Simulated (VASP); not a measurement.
Wanted: the native input for a VASP 6.6.1 run.

```yaml
Task: single point
Functional: PBE
Potentials_or_basis: VASP PAW PBE potentials, release 64 (Zr_sv, N)
Cutoff: 520 eV
k_mesh: 10 × 10 × 9
Occupations: fermi-dirac, width 0.05 eV
Spin: no spin polarisation
Further_INCAR_settings: ALGO = Normal; EDIFF = 1e-07; NBANDS = 16
```

The structure of ZrN lies in POSCAR:

```
ZrN
1.0
    3.1366400000      0.0000000000      0.0000000000
   -1.5683200000      2.7164100000      0.0000000000
    0.0000000000      0.0000000000      2.9186900000
Zr N
1 1
Direct
    0.6666700000      0.3333300000      0.0000000000
    0.3333300000      0.6666700000      0.5000000000
```

The cell was built by a generator and needn't be a form met in nature.

One way to write it, as run:

INCAR

```
PREC = Accurate
ENCUT = 520
EDIFF = 1E-7
ISMEAR = -1
SIGMA = 0.05
LREAL = F
LASPH = T
NELM = 80
ALGO = Normal
ISIF = 2
LWAVE = F
LCHARG = F
GGA = PE
NBANDS = 16
```

KPOINTS

```
regular mesh
0
Gamma
  10 10 9
```

Potentials or basis: VASP PAW PBE potentials, release 64 (Zr_sv, N).

The run is started by

```console
$ cat potpaw_PBE.64/Zr_sv/POTCAR potpaw_PBE.64/N/POTCAR > POTCAR
$ mpirun -np 1 vasp_std > vasp.out
```

It gave:

| Property | Result |
| --- | --- |
| Pressure | 0.3 GPa |
| Band gap on the k mesh | none (metal or under the smearing width) |

Wall time 18 s on 1 thread of Intel(R) Xeon(R) 6975P-C (Granite Rapids), with other jobs on the host, peak memory 0.18 GiB.
